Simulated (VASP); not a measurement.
# Settings for CuAu: density of states

CuAu, P4/mmm (no. 123), 2 atoms in the cell. PBE; PAW potentials Au, Cu (PBE set). VASP 6.6.1.

Wanted: density of states by 0.5 eV bins within 8 %; centre of the states within 12 eV below the valence top within 0.03 eV; states at the Fermi level within 8 %.

What the run is for: density of states.

Caution: the series after EDIFF ran at its loose choice, so their scatter is partly unfinished convergence.

Centre of the states within 12 eV below the valence top: counted from the Fermi level.

POSCAR:
```
CuAu
1.0
    2.8107494552      0.0000000000      0.0000000000
    0.0000000000      2.8107494552      0.0000000000
    0.0000000000      0.0000000000      3.6850000000
Au Cu
1 1
Direct
    0.0000000000      0.0000000000      0.0000000000
    0.5000000000      0.5000000000      0.5000000000
```

The series start from Plane-wave cutoff (eV): 340; k-point mesh: 13 × 13 × 10; Energy points (NEDOS): 2001; Occupations for the DOS: ISMEAR=-5; Electronic threshold (eV): 1e-6; Precision mode (PREC): Accurate. Each series keeps the choices made before it, and each single choice may use up half of a tolerance. Times cover all steps of a run.

## Plane-wave cutoff (eV)

| Plane-wave cutoff (eV) | Density of states by 0.5 eV bins, largest deviation against the largest value | Centre of the states within 12 eV below the valence top (eV) | States at the Fermi level (states/eV/atom) | Time (s) |
|---|---|---|---|---|
| 240 | 2.7 % | -3.779 | 0.2372 | 52 |
| 300 | 0.64 % | -3.773 | 0.2515 | 51 |
| 340 | 0.87 % | -3.773 | 0.2535 | 87 |
| 380 | 0.61 % | -3.775 | 0.2533 | 91 |
| 470 (reference) | 0 % | -3.776 | 0.2531 | 133 |

Chosen: 300, the loosest value from which every tighter one stays within half of the tolerance.

## k-point mesh

| k-point mesh | Density of states by 0.5 eV bins, largest deviation against the largest value | Centre of the states within 12 eV below the valence top (eV) | States at the Fermi level (states/eV/atom) |
|---|---|---|---|
| 5 × 5 × 4 | 17 % | -3.722 | 0.2361 |
| 7 × 7 × 5 | 29 % | -3.832 | 0.2478 |
| 8 × 8 × 7 | 23 % | -3.813 | 0.3028 |
| 11 × 11 × 8 | 14 % | -3.781 | 0.2383 |
| 13 × 13 × 10 | 11 % | -3.773 | 0.2515 |
| 15 × 15 × 12 | 7.9 % | -3.764 | 0.3261 |
| 19 × 19 × 15 | 1.7 % | -3.730 | 0.3378 |
| 23 × 23 × 18 | 0.38 % | -3.723 | 0.3084 |
| 28 × 28 × 22 (reference) | 0 % | -3.722 | 0.3059 |

Chosen: 23 × 23 × 18.

## Energy points (NEDOS)

| Energy points (NEDOS) | Density of states by 0.5 eV bins, largest deviation against the largest value | Centre of the states within 12 eV below the valence top (eV) | States at the Fermi level (states/eV/atom) | Time (s) |
|---|---|---|---|---|
| 301 | 15 % | -3.687 | 0.3332 | 160 |
| 501 | 3.2 % | -3.716 | 0.3322 | 147 |
| 1001 | 0.75 % | -3.724 | 0.31 | 158 |
| 2001 | 0.15 % | -3.723 | 0.3084 | 144 |
| 4001 (reference) | 0 % | -3.722 | 0.308 | 166 |

Chosen: 1001.

## Occupations for the DOS

| Occupations for the DOS | Density of states by 0.5 eV bins, largest deviation against the largest value | Centre of the states within 12 eV below the valence top (eV) | States at the Fermi level (states/eV/atom) | Time (s) |
|---|---|---|---|---|
| ISMEAR=-5 | 0 % | -3.724 | 0.31 | 158 |
| ISMEAR=-4 | 0 % | -3.724 | 0.31 | 156 |
| ISMEAR=0 SIGMA=0.05 | 3.7 % | -3.693 | 0.3239 | 130 |
| ISMEAR=0 SIGMA=0.1 | 3.5 % | -3.695 | 0.3308 | 131 |
| ISMEAR=-15 SIGMA=0.025 | 0.077 % | -3.724 | 0.31 | 172 |
| ISMEAR=1 SIGMA=0.1 | 4 % | -3.695 | 0.3399 | 140 |

Chosen: ISMEAR=-5; no other choice that stays within half of the tolerance saves 30 % of the time.

## Electronic threshold (eV)

| Electronic threshold (eV) | Density of states by 0.5 eV bins, largest deviation against the largest value | Centre of the states within 12 eV below the valence top (eV) | States at the Fermi level (states/eV/atom) | Time (s) |
|---|---|---|---|---|
| 0.001 | 0.23 % | -3.721 | 0.3057 | 117 |
| 0.0001 | 0.22 % | -3.723 | 0.31 | 126 |
| 1e-5 | 0.059 % | -3.724 | 0.31 | 165 |
| 1e-6 (reference) | 0 % | -3.724 | 0.31 | 158 |

Chosen: 0.001.

## Precision mode (PREC)

| Precision mode (PREC) | Density of states by 0.5 eV bins, largest deviation against the largest value | Centre of the states within 12 eV below the valence top (eV) | States at the Fermi level (states/eV/atom) | Time (s) |
|---|---|---|---|---|
| Normal | 0.086 % | -3.721 | 0.3057 | 113 |
| Accurate (reference) | 0 % | -3.721 | 0.3057 | 117 |

Chosen: Normal.

## All choices together

| Input | Density of states by 0.5 eV bins, largest deviation against the largest value | Centre of the states within 12 eV below the valence top (eV) | States at the Fermi level (states/eV/atom) | Time (s) |
|---|---|---|---|---|
| the program's defaults in the DOS step but for cutoff and precision (naive) | 44 % | -3.990 | 0.2892 | 47 |
| chosen settings | 0.96 % | -3.721 | 0.3057 | 113 |
| reference settings throughout | 0 % | -3.724 | 0.3059 | 723 |

The tolerance is met.

## The input

INCAR.step1:
```
GGA = PE
ISMEAR = 1
SIGMA = 0.1
LWAVE = False
LCHARG = True
NBANDS = 27
PREC = Normal
LASPH = True
LREAL = False
ALGO = Normal
EDIFF = 0.001
NELM = 120
GGA_COMPAT = False
ENCUT = 300
LMAXMIX = 4
```

INCAR.step2, as INCAR.step1 but for:
```
- ISMEAR = 1
- SIGMA = 0.1
- LCHARG = True
+ ISMEAR = -5
+ LCHARG = False
+ NEDOS = 1001
+ LORBIT = 11
+ EMIN = -8.2309
+ EMAX = 16.7691
+ ICHARG = 11
```

KPOINTS.step1:
```
k-points
0
Gamma
  11 11 8
```

KPOINTS.step2:
```
Automatic mesh
0
Gamma
  23 23 18
  0 0 0
```

Commands (each step's output is kept before the next begins):
```
cat potpaw_PBE.64/Au/POTCAR potpaw_PBE.64/Cu/POTCAR > POTCAR
cp INCAR.step1 INCAR
cp KPOINTS.step1 KPOINTS
mpirun -np 1 vasp_std > vasp.out
cp INCAR.step2 INCAR
cp KPOINTS.step2 KPOINTS
mpirun -np 1 vasp_std > vasp.out
```

Limits: Spin-orbit coupling is off, though it shifts bands of the heavy elements by a tenth of an eV or more.

The chosen input took VASP 6.6.1 113 s on 1 core (Intel Xeon Platinum 8259CL @ 2.50GHz (Skylake/Cascade Lake)), a shared host.

## An input that fails: tetrahedra on too few k points

VASP's message: IBZKPT: tetrahedron method fails for NKPT<4. NKPT = 1.

k mesh: 13 × 13 × 10 becomes 1 × 1 × 1.

Changes against the starting input:
```
(step 2)
- NELM = 120
+ NELM = 82
```
